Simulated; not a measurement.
An input:

```yaml
crystal:
  lattice:
    - [-2.1143639102, 2.1143639102, 2.1143639102]
    - [2.1143639102, -2.1143639102, 2.1143639102]
    - [2.1143639102, 2.1143639102, -2.1143639102]
  atoms:
    - { symbol: Yb, position: [0.0, 0.0, 0.0] }
hamiltonian:
  xc: blyp
  pseudopotentials:
    kind: paw
    paw:
      Yb: "pseudopotentials/Yb.paw"
basis:
  ecutwfc: 420
  fft_grid_basis: typed
kpoints:
  mp_grid: { grid: [12, 12, 12], shift: [0, 0, 0] }
magnetization:
  spin_polarized: false
scf:
  occupations: { method: fermi_dirac, width: 0.1 }
  lower_state_search: "off"
output:
  stress: true
  write_density: true
  write_potential: true
  elf: true
  volumetric_format: npy
```

and its output:

```
Engine: dft, aarch64-unknown-linux-gnu
Pseudopotentials: kind: paw
Pseudopotential: Yb, paw, valence charge 24, recommended cutoff 420 eV (normal) 
Functional definition: BLYP
  parameter beta = 0.0042
  parameter a = 0.04918
  parameter b = 0.132
  parameter c = 0.2533
  parameter d = 0.349
  exchange = b88_x(beta = beta)
  correlation = lyp_c(a = a, b = b, c = c, d = d)
Crystal: 1 atoms, lattice volume = 37.809 Å³
Basis set: ecut = 420 eV, 683 PW (Γ), exchange–correlation on 50×50×50 points (8 copies of the dense FFT grid, shifted against one another)
Bands: 16, of which v1, the nominal top of the filled ones, is band 12 counted from 1 (11 counted from 0)
Symmetry: 48 space group operations
Space group: Im-3m (ITA 229), of the structure as read, at distance tolerance 3.4e-5 Å
k-points: 72 of 1728
Non-local potential: Yb, projectors of the file, l = 0: 3, l = 1: 2, l = 2: 2, l = 3: 3
PAW form: soft (Blöchl's): semilocal exchange-correlation on the pseudo side does not see the compensation charge
PAW frozen core: Yb, regenerated for the run's functional, and the local potential with it (the file was generated under x = pbe(κ = 0.804, μ = 0.2195149727645171), c = pbe(β = 0.06672455060314922))
PAW one-centre angular grid: Yb, 590 points (default); XC on 64 Gauss nodes
Initial density: superposition of atomic densities (neutral atoms: chi_scale 0, normalization atom), corrected by the library's trained network
Initial wavefunctions: pseudopotential atomic-orbital guess
Functional: x = b88, c = lyp
SCF iter   1: F=—  HF=-13818.359578 eV  |F-HF|=—  |Δ(HF+E_count)|=         —  Δρ=5.98e-3  dr2=1.46e-2  ethr=1.77e-3  ⟨swp⟩=5.2  Hψ=5601  notcnv=0
SCF iter   2: F=—  HF=-13818.354905 eV  |F-HF|=—  |Δ(HF+E_count)|=   4.67e-3  Δρ=3.80e-3  dr2=6.93e-3  ethr=6.10e-5  ⟨swp⟩=1.9  Hψ=2572  notcnv=0
SCF iter   3: F=—  HF=-13818.353858 eV  |F-HF|=—  |Δ(HF+E_count)|=   1.05e-3  Δρ=2.53e-3  dr2=3.62e-3  ethr=2.89e-5  ⟨swp⟩=1.1  Hψ=1195  notcnv=0
SCF iter   4: F=—  HF=-13818.354045 eV  |F-HF|=—  |Δ(HF+E_count)|=   1.86e-4  Δρ=5.86e-4  dr2=9.88e-5  ethr=1.51e-5  ⟨swp⟩=2.0  Hψ=1743  notcnv=0
SCF iter   5: F=—  HF=-13818.354030 eV  |F-HF|=—  |Δ(HF+E_count)|=   1.43e-5  Δρ=2.98e-4  dr2=2.19e-5  ethr=4.12e-7  ⟨swp⟩=2.1  Hψ=2043  notcnv=0
SCF iter   6: F=—  HF=-13818.354042 eV  |F-HF|=—  |Δ(HF+E_count)|=   1.16e-5  Δρ=2.62e-4  dr2=1.99e-5  ethr=9.14e-8  ⟨swp⟩=2.2  Hψ=2089  notcnv=0
SCF iter   7: F=—  HF=-13818.354037 eV  |F-HF|=—  |Δ(HF+E_count)|=   4.86e-6  Δρ=8.28e-5  dr2=2.02e-6  ethr=8.30e-8  ⟨swp⟩=2.0  Hψ=1832  notcnv=0
SCF iter   8: F=—  HF=-13818.354036 eV  |F-HF|=—  |Δ(HF+E_count)|=   5.07e-7  Δρ=1.13e-5  dr2=3.53e-8  ethr=4.17e-10  ⟨swp⟩=10.0  Hψ=10439  notcnv=0
SCF iter   9: F=-13818.354037 eV  HF=-13818.354037 eV  |F-HF|=2.31e-9  |Δ(HF+E_count)|=   3.64e-8  Δρ=2.56e-6  dr2=2.30e-9  ethr=1.47e-10  ⟨swp⟩=9.5  Hψ=8548  notcnv=0
SCF 1 converged in 9 iterations: F = -13818.354037 eV  dr2 = 2.30e-9
SCF converged after 9 iterations
Free energy (F): -13818.354037 eV
Harris-Foulkes:  -13818.354037 eV  (|F-HF|=2.31e-9)
Internal energy: -13818.281870 eV  (E = F + TS)
E sigma→0 (E₀):  -13818.317953 eV
Entropy (-TS):   -0.072167 eV (-72.167 meV/atom)
Fermi energy:    10.521435 eV
--- Per-component energies (eV) ---
  E_band       = -7.586149
  E_kinetic    = 352.816138
  E_local      = -6388.083689  (includes V_loc(G=0)·N_el)
  E_nonlocal   = 547.176252
  E_hartree    = 2779.427281
  E_xc         = -159.944919
  E_vxc        = -198.871542  (∫ρ·V_xc dr)
  E_paw        = -7380.706247  (= ΣΔE_a)
  E_vpaw       = 120.525436  (= ΣTr[D̂ρ^β])
  E_aug_tail   = 0.000003  (compensation charges beyond the density's cutoff)
  E_ewald      = -3568.982926
  E_core_change = 0.016237  (= ΣΔE_core)
  E_smearing   = -0.072167  (= −TS)
  E_closure    = -0.000000  (closes the sum)
  Σ components = -13818.354037   (vs F -13818.354037, Δ=0.00e0)
--- Stress (GPa, compression-positive) ---
       -0.676077      -0.000000       0.000000
        0.000000      -0.676077      -0.000000
       -0.000000       0.000000      -0.676077
  P = ⅓ Tr σ = -0.6761 GPa (-6.761 kbar)
--- Band table (eV; the first three rows and the last of 72) ---
  k-point 0: bands = ["-41.3135", "-13.5721", "-13.5721", "-13.5721", "5.4927", "9.9235", "9.9235", "9.9235", "10.0323", "10.0323", "10.0323", "10.0572", "13.1823", "13.1823", "13.1823", "14.9577"]
  k-point 1: bands = ["-41.3125", "-13.5923", "-13.5787", "-13.5721", "5.6556", "9.9245", "9.9252", "9.9276", "10.0272", "10.0298", "10.0298", "10.0497", "13.0555", "13.1087", "13.3482", "14.7727"]
  k-point 2: bands = ["-41.3099", "-13.6467", "-13.5967", "-13.5721", "6.1272", "9.9280", "9.9291", "9.9399", "10.0144", "10.0145", "10.0245", "10.0418", "12.7391", "12.7729", "13.8328", "14.5741"]
  k-point 71: bands = ["-41.2877", "-13.7806", "-13.7806", "-13.7806", "9.9183", "9.9556", "9.9556", "9.9556", "10.0423", "10.0423", "10.0455", "10.0455", "10.0455", "15.4984", "15.4984", "15.4984"]
```

The BLYP equation of state behind this needed 2.1 s on 2 threads of Arm Neoverse V1. The host was shared with other jobs. The program was a development build.
